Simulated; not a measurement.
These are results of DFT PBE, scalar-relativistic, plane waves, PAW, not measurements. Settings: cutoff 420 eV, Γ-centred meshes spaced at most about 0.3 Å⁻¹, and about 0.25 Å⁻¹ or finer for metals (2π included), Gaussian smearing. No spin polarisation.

Each guess is relaxed in cell and atoms at zero pressure, on a coarse mesh first where it starts far from rest and then on a converged one. The steps can't lower the symmetry of the start, but it can rise. Energies are static (0 K, no zero-point motion).

Two unrelaxed guesses for SrTlB6:

Guess 1.

```
CELL_PARAMETERS angstrom
4.32134 0.00000 0.00000
0.00000 4.32134 0.00000
0.00000 0.00000 5.15196
ATOMIC_POSITIONS crystal
Sr 0.00000 0.00000 0.50000
Tl 0.00000 0.00000 0.00000
B 0.00000 0.50000 0.00000
B 0.50000 0.00000 0.00000
B 0.65054 0.65054 0.50000
B 0.34946 0.34946 0.50000
B 0.34946 0.65054 0.50000
B 0.65054 0.34946 0.50000
```

Guess 2.

```
CELL_PARAMETERS angstrom
3.87655 0.00000 0.00000
0.00000 3.87655 0.00000
0.00000 0.00000 7.63227
ATOMIC_POSITIONS crystal
Sr 0.00000 0.00000 0.50000
Tl 0.00000 0.00000 0.00000
B 0.50000 0.50000 0.00000
B 0.50000 0.50000 0.50000
B 0.50000 0.00000 0.25042
B 0.50000 0.00000 0.74958
B 0.00000 0.50000 0.25042
B 0.00000 0.50000 0.74958
```

Task: Which guess leads to the lower structure, and by how much?

Result: Guess 2 ends lower, by 171 meV/atom. Guess 1: P4/mmm at 12.0 Å³/atom → P4/mmm at 25.0 Å³/atom; Guess 2: P4/mmm at 14.3 Å³/atom → P4/mmm at 14.8 Å³/atom. Counting B atoms around Sr and Tl (those within 1.25 times the shortest such distance or 1.15 times the sum of covalent radii), the end of guess 1 has Sr 4, Tl 4 and the end of guess 2 has Sr 12, Tl 8. The end of guess 1 holds B–B units of three or more atoms (shortest 1.58 Å); the end of guess 2 holds B–B pairs (shortest 1.67 Å). End of guess 1. Conventional cell: a = 5.344 Å, c = 7.014 Å. Sr has 4 B at 2.66 Å and 2 Tl at 3.51 Å; Tl is surrounded by 4 B at 2.67 Å and 2 Sr at 3.51 Å; B on a site of symmetry mmm is surrounded by 2 Tl at 2.67 Å; 1 more site not described. End of guess 2. Conventional cell: a = 4.406 Å, c = 6.106 Å. Sr is surrounded by 2 Tl at 3.05 Å and 12 B at 3.12–3.13 Å; Tl has 8 B at 2.36 Å and 2 Sr at 3.05 Å; B on a site of symmetry 4/mmm is surrounded by 8 B at 2.36 Å and 2 B at 3.05 Å (long contacts); 2 more sites not described.

Ends held by symmetry can be saddle points. Even the lowest of the cells shown lies +1.86 eV/atom against the elements. These runs have no spin–orbit coupling, which can matter for Tl. Some structure types and database cells were kept out of the candidates from the start, so a known form may be missing.
